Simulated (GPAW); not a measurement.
# F K-edge XANES of LiF (Griceite, Fm-3m)

Aim: the dependence of the F K near-edge features of LiF (Griceite, Fm-3m) on volume.

Calculated with GPAW 26.7.0; X-ray absorption from dipole matrix elements to empty bands, plane-wave PAW PBE.

### Step 1. Starting point

It takes space group Fm-3m (No. 225, cubic). Conventional cell: a = 4.028 Å, b = 4.028 Å, c = 4.028 Å, α = 90.00°, β = 90.00°, γ = 90.00°. Nearest to F lie 6 Li at 2.01 Å. Nearest to Li lie 6 F at 2.01 Å. Farther neighbours and most contacts between anions are not listed.

Coordinates:

```cif
data_structure
_symmetry_space_group_name_H-M 'Fm-3m'
_symmetry_Int_Tables_number 225
_cell_length_a 4.0280
_cell_length_b 4.0280
_cell_length_c 4.0280
_cell_angle_alpha 90.000
_cell_angle_beta 90.000
_cell_angle_gamma 90.000
_cell_volume 65.35
loop_
_atom_site_label
_atom_site_type_symbol
_atom_site_symmetry_multiplicity
_atom_site_Wyckoff_symbol
_atom_site_fract_x
_atom_site_fract_y
_atom_site_fract_z
_atom_site_occupancy
F1 F 4 b 0.50000 0.00000 0.00000 1
Li1 Li 4 a 0.00000 0.00000 0.00000 1
```

### Step 2. Ground state of the crystal

The ground state comes first: it tells whether the system has a gap, which decides how the excited electron is treated.

Input file scf.py:

```python
import numpy as np
from ase import Atoms
from ase.parallel import parprint, paropen
from gpaw import GPAW, PW, FermiDirac, Mixer, MixerDif, setup_paths
from gpaw.test import gen
setup_paths.insert(0, '.')
gen('F', name='nch1s', xcname='PBE', corehole=(1, 0, 0), write_xml=True)
from gpaw.mpi import world
world.barrier()

atoms = Atoms('FLi',
    cell=[[0, 2.014, 2.014],
     [2.014, 0, 2.014],
     [2.014, 2.014, 0]],
    scaled_positions=[[0.5, 0.5, 0.5],
     [0, 0, 0]],
    pbc=True)
atoms.calc = calc = GPAW(legacy_gpaw=True, mode=PW(500, force_complex_dtype=True), xc='PBE', setups={0: 'nch1s'},
    kpts={'size': (11, 11, 11), 'gamma': True}, occupations=FermiDirac(0.05),
    charge=0, mixer=Mixer(0.1, 5, 50), maxiter=150,
    convergence={'density': 0.0001, 'eigenstates': 1e-6}, txt='scf.txt')
energy = atoms.get_potential_energy() + calc.get_reference_energy()
ef = calc.get_fermi_level()
out = dict(energy=energy, fermi=ef, forces=atoms.get_forces().tolist())
parprint(f'all-electron energy {energy:.4f} eV, Fermi level {ef:.4f} eV')
ev = np.array([[calc.get_eigenvalues(k, s) for k in range(len(calc.get_ibz_k_points()))] for s in range(calc.get_number_of_spins())])
out['homo'], out['lumo'], out['counts'] = ev[ev < ef].max(), ev[ev > ef].min(), sorted(set((ev < ef).sum((0, 2)).tolist()))
out['filled'] = (ev[:, 0] < ef).sum(1).tolist()
import json
with paropen('out.json', 'w') as f:
    json.dump(out, f)
```

On the command line:

```console
> OMP_NUM_THREADS=1 mpirun -n 4 gpaw python scf.py
```

Numbers of over 12 decimals in the logs are rounded to 6 here.

The program printed:

```text
Input parameters:
  convergence: {density: 0.0001,
                eigenstates: 1e-06}
  kpts: {gamma: True,
         size: (11, 11, 11)}
  maxiter: 150
  mixer: {backend: pulay,
          beta: 0.1,
          method: separate,
          nmaxold: 5,
          weight: 50}
  mode: {ecut: 500.0,
         force_complex_dtype: True,
         name: pw}
  occupations: {fixmagmom: False,
                name: fermi-dirac,
                width: 0.05}
  setups: {0: nch1s}
  xc: PBE

Initialize ...

[... PAW data sets ...]

Reference energy: -2916.868746  # eV

Spin-paired calculation

[... convergence settings ...]
Symmetries present (total): 48
  [... symmetry matrices ...]

1331 k-points: 11 x 11 x 11 Monkhorst-Pack grid
56 k-points in the irreducible part of the Brillouin zone
       k-points in crystal coordinates                weights
   0:     0.00000000    0.00000000    0.00000000          1/1331
   1:     0.09090909    0.09090909    0.00000000          6/1331
   2:     0.09090909    0.09090909    0.09090909          8/1331
   3:     0.18181818    0.09090909    0.09090909         12/1331
   4:     0.18181818    0.18181818    0.00000000          6/1331
   5:     0.18181818    0.18181818    0.09090909         24/1331
   6:     0.18181818    0.18181818    0.18181818          8/1331
   7:     0.27272727    0.18181818    0.09090909         24/1331
   8:     0.27272727    0.18181818    0.18181818         24/1331
   9:     0.27272727    0.27272727    0.00000000          6/1331
          ...
  55:     0.45454545    0.45454545    0.45454545          8/1331

Wave functions: Plane wave expansion
  Cutoff energy: 500.000 eV
  Number of coefficients (min, max): 407, 428
  Pulay-stress correction: 0.000000 eV/Ang^3 (de/decut=0.000000)
  Using FFTW library
  Wavefunction extrapolation:
    Improved wavefunction reuse through dual PAW basis

Occupation numbers: Fermi-Dirac:
  width: 0.0500  # eV

Eigensolver
   Davidson(niter=2)

Densities:
  Coarse grid: 15*15*15 grid
  Fine grid: 30*30*30 grid
  Total Charge: 0.000000

Density mixing:
  Method: separate
  Backend: pulay
  Linear mixing parameter: 0.1
  old densities: 5
  Width of damping distribution: 1.1
  Damping of long wavelength oscillations: 50

[... Hamiltonian set-up ...]
Number of atoms: 2
Number of atomic orbitals: 8
Number of bands in calculation: 8
Number of valence electrons: 8
Bands to converge: occupied

... initialized

Initializing position-dependent things.

Density initialized from atomic densities
Creating initial wave functions:
  8 bands from LCAO basis set

              F

       Li

Atomic positions and initial magnetic moments

Positions:
   0 F      2.014000    2.014000    2.014000    ( 0.0000,  0.0000,  0.0000)
   1 Li     0.000000    0.000000    0.000000    ( 0.0000,  0.0000,  0.0000)

Unit cell:
           periodic     x           y           z      points  spacing
  1. axis:    yes    0.000000    2.014000    2.014000    15     0.1550
  2. axis:    yes    2.014000    0.000000    2.014000    15     0.1550
  3. axis:    yes    2.014000    2.014000    0.000000    15     0.1550

  Lengths:   2.848226   2.848226   2.848226
  Angles:   60.000000  60.000000  60.000000

Effective grid spacing dv^(1/3) = 0.1692

iter:   1    -9.598352
iter:   2    -9.504189   -2.14  -1.15
iter:   3    -9.406691   -1.52  -1.22
iter:   4    -9.421320   -3.07  -1.43
iter:   5    -9.421871   -3.39  -2.03
iter:   6    -9.421777c  -4.42  -2.87
iter:   7    -9.421765c  -5.51  -3.41
iter:   8    -9.421766c  -7.11c -4.28c

Converged after 8 iterations.

Dipole moment: (0.000000, 0.000000, 0.000000) |e|*Ang

Energy contributions relative to reference atoms: (reference = -2916.868746)

Kinetic:        +11.242967
Potential:      -10.989662
External:        +0.000000
XC:              -9.913820
Entropy (-ST):   -0.000000
Local:           +0.238750
SIC:             +0.000000
--------------------------
Free energy:     -9.421766
Extrapolated:    -9.421766

Showing only first 2 kpts
 Kpt  Band  Eigenvalues  Occupancy
  0     2     -0.67568    2.00000
  0     3     -0.67568    2.00000
  0     4      8.38773    0.00000
  0     5     23.52917    0.00000

  1     2     -0.75830    2.00000
  1     3     -0.75776    2.00000
  1     4      8.73155    0.00000
  1     5     21.76520    0.00000

Fermi level: 2.72181

Gap: 9.059 eV
Transition (v -> c):
  (s=0, k=3, n=3, [0.18, 0.09, 0.09]) -> (s=0, k=0, n=4, [0.00, 0.00, 0.00])
Direct/indirect transitions are different
Direct gap: 9.063 eV
Transition at: (s=0, k=0, n=3, [0.00, 0.00, 0.00])

Forces in eV/Ang:
  0 F     0.00000    0.00000    0.00000
  1 Li    0.00000   -0.00000   -0.00000
Scalar-relativistic atomic PBE calculation for F (Fluorine, Z=9)
Core hole in 1s state (1s occupation: 2.0)
300 radial gridpoints.
|------------------------------------------------|
|------------------------------------------------|
[... the atom generator's iteration count ...]

Energy contributions:
-------------------------
Kinetic:      +99.650231
XC:           -10.213739
Potential:   -189.177126
-------------------------
Total:        -99.740635

state      eigenvalue         ekin         rmax
-----------------------------------------------
1s^2.0 :   -24.376589    37.227293        0.114
2s^2.0 :    -1.098729     4.184364        0.764
2p^5.0 :    -0.408283     3.365383        0.707
-----------------------------------------------
(units: Bohr and Hartree)

Generating PAW setup
Kinetic energy of the core from tauc = 74.529793
Cutoffs:
rc(s)=1.200
rc(p)=1.200
rc(d)=1.200
rc(vbar)=1.080
rc(comp)=1.200
rc(nct)=1.200

Kinetic energy of the core states: 74.454586
Charge: 0.0
Core electrons: 2.0
Valence electrons: 7.0
Pseudo-core charge: 0.000368
Shape function alpha=6.944
Pseudo-electron charge 6.025586
state    eigenvalue         norm
--------------------------------
2s(2) :    -1.098729     1.064204
*s    :    -0.098729
2p(5) :    -0.408283     0.779362
*p    :     0.591717
*d    :     0.000000
--------------------------------

Diagonalizing with gridspacing h=0.050

state   all-electron     PAW
-------------------------------
2s:      -1.098729    -1.100423
2p:      -0.408283    -0.410405
*d:                    0.052031
*f:                    0.079032
-------------------------------
all-electron energy -2926.2905 eV, Fermi level 2.7218 eV
```

Run time: 3.5 s. Hardware: 4 MPI ranks of Intel Xeon Platinum 8488C (Sapphire Rapids), shared host; peak memory 0.15 GiB.

The mesh shows a gap of 9.06 eV, so the hole is first treated in a charged cell, without the excited electron.

### Step 3. Reference energy of the supercell

The photon energy needs a difference of total energies, so the cell and mesh of the coming hole run are first run without a hole.

Changes to scf.py since step 2:

```diff
@@ -10,11 +10,25 @@
 
-atoms = Atoms('FLi',
-    cell=[[0, 2.014, 2.014],
-     [2.014, 0, 2.014],
-     [2.014, 2.014, 0]],
-    scaled_positions=[[0.5, 0.5, 0.5],
-     [0, 0, 0]],
+atoms = Atoms('F8Li8',
+    cell=[[0, 4.028, 4.028],
+     [4.028, 0, 4.028],
+     [4.028, 4.028, 0]],
+    scaled_positions=[[0.25, 0.25, 0.25],
+     [0.25, 0.25, 0.75],
+     [0.25, 0.75, 0.25],
+     [0.75, 0.25, 0.25],
+     [0.25, 0.75, 0.75],
+     [0.75, 0.25, 0.75],
+     [0.75, 0.75, 0.25],
+     [0.75, 0.75, 0.75],
+     [0, 0, 0],
+     [0, 0, 0.5],
+     [0, 0.5, 0],
+     [0.5, 0, 0],
+     [0, 0.5, 0.5],
+     [0.5, 0, 0.5],
+     [0.5, 0.5, 0],
+     [0.5, 0.5, 0.5]],
     pbc=True)
 atoms.calc = calc = GPAW(legacy_gpaw=True, mode=PW(500, force_complex_dtype=True), xc='PBE', setups={0: 'nch1s'},
-    kpts={'size': (11, 11, 11), 'gamma': True}, occupations=FermiDirac(0.05),
+    kpts={'size': (4, 4, 4), 'gamma': True}, occupations=FermiDirac(0.02),
     charge=0, mixer=Mixer(0.1, 5, 50), maxiter=150,
```

The program printed:

```text
Input parameters:
  convergence: {density: 0.0001,
                eigenstates: 1e-06}
  kpts: {gamma: True,
         size: (4, 4, 4)}
  maxiter: 150
  mixer: {backend: pulay,
          beta: 0.1,
          method: separate,
          nmaxold: 5,
          weight: 50}
  mode: {ecut: 500.0,
         force_complex_dtype: True,
         name: pw}
  occupations: {fixmagmom: False,
                name: fermi-dirac,
[...]
--------------------------------
2s(2) :    -1.098729     1.064204
*s    :    -0.098729
2p(5) :    -0.408283     0.779362
*p    :     0.591717
*d    :     0.000000
--------------------------------

Diagonalizing with gridspacing h=0.050

state   all-electron     PAW
-------------------------------
2s:      -1.098729    -1.100423
2p:      -0.408283    -0.410405
*d:                    0.052031
*f:                    0.079032
-------------------------------
all-electron energy -23410.3332 eV, Fermi level 2.7201 eV
[key lines of the parts left out:]
Converged after 9 iterations.
Dipole moment: (-0.000029, -0.000029, -0.000029) |e|*Ang
Free energy:    -75.384165
Fermi level: 2.72012
```

Wall time 9 s (4 MPI ranks); peak memory 0.26 GiB; 35 s of CPU time.

Reference energy: -23410.333 eV with the cores included.

(Part 1 of 3 ends here.)

[Banner, clock and machine lines of the logs are left out without a mark of their own.]

[Logs are printed without paths, hosts, clocks, repeated set-up lines and the standing remarks that a program may print on its own settings, such as how far it seeks lower states.]

[Hosts, paths, dates, database ids (printed as entryN), source tags and the programs' standing remarks are cut or masked in the printed files.]

[Lists of maxima count a maximum above −3 eV only where it reaches 4 % of the highest in the window and stands out from its surroundings by 2 % of it (1.5 % where it reaches 55 %); shoulders and weaker maxima are passed over, and of the rest the first, up to two pre-edge ones and the few strongest are named.]
